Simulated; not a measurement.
The calculation used DFT PBE, scalar-relativistic, plane waves, PAW. All cells share a 420 eV cutoff and Γ-centred k meshes spaced at most about 0.3 Å⁻¹ (about 0.25 or finer for metals, 2π included). No spin polarisation.

Each guess is relaxed in cell and atoms at zero pressure, on a coarse mesh first where it starts far from rest and then on a converged one. The steps can't lower the symmetry of the start, but it can rise. Energies are static (0 K, no zero-point motion).

Two unrelaxed guesses for Te5Pd:

A.

Space group F-43m (No. 216). a = 9.105 Å, b = 9.105 Å, c = 9.105 Å, α = 90.00°, β = 90.00°, γ = 90.00°
```
atom  site  symmetry       x       y       z
  Te   16e       .3m  0.6250  0.1250  0.8750
  Te    4d      -43m  0.2500  0.2500  0.7500
  Pd    4a      -43m  0.0000  0.0000  0.0000
```

B.

Space group R32:H (No. 155). a = 6.532 Å, b = 6.532 Å, c = 17.246 Å, α = 90.00°, β = 90.00°, γ = 120.00°
| atom | site | symmetry | x | y | z |
| --- | --- | --- | --- | --- | --- |
| Te | 6c | 3. | 0.3333 | 0.6667 | 0.8181 |
| Te | 9d | .2 | 0.6053 | 0.0000 | 0.0000 |
| Pd | 3b | 32 | 0.6667 | 0.3333 | 0.8333 |

Problem. Which guess leads to the lower structure, and by how much?

Solution. B ends lower, by 0.56 eV/atom. A: F-43m at 31.4 Å³/atom → F-43m at 28.9 Å³/atom; B: R32 at 35.4 Å³/atom → R32 at 29.6 Å³/atom. Counting Te atoms around Pd (those within 1.25 times the shortest such distance or 1.15 times the sum of covalent radii, 1.27 where that leaves under three; the shortest distance is added where it exceeds 1.18 times the sum of covalent radii), the end of A has Pd 16 from 3.7 Å and the end of B has Pd 6. The end of B holds Te–Te bonds in all directions (shortest 2.99 Å); in the end of A the shortest Te–Te distance is 3.13 Å, near bonding range too. End of A. Conventional cell: a = 8.855 Å. Te on a site of symmetry 3m has 6 Te at 3.13 Å, 3 Te at 3.67 Å and 3 Pd at 3.67 Å; Te on a site of symmetry -43m is surrounded by 12 Te at 3.67 Å and 4 Pd at 3.83 Å; Pd has 16 Te at 3.67–3.83 Å. End of B. Conventional cell: a = 7.579 Å, c = 10.707 Å. Around Te on a site of symmetry 3 lie 4 Te at 2.99–3.09 Å; Te on a site of symmetry 2 is surrounded by 2 Pd at 2.83 Å and 2 Te at 2.99 Å; Pd is surrounded by 6 Te at 2.83 Å.

Ends held by symmetry can be saddle points. Even the lowest of the cells shown lies +0.08 eV/atom against the elements. These runs have no spin–orbit coupling, which can matter for Te. Some candidate types were left out of the draw beforehand, so a known form may be missing.
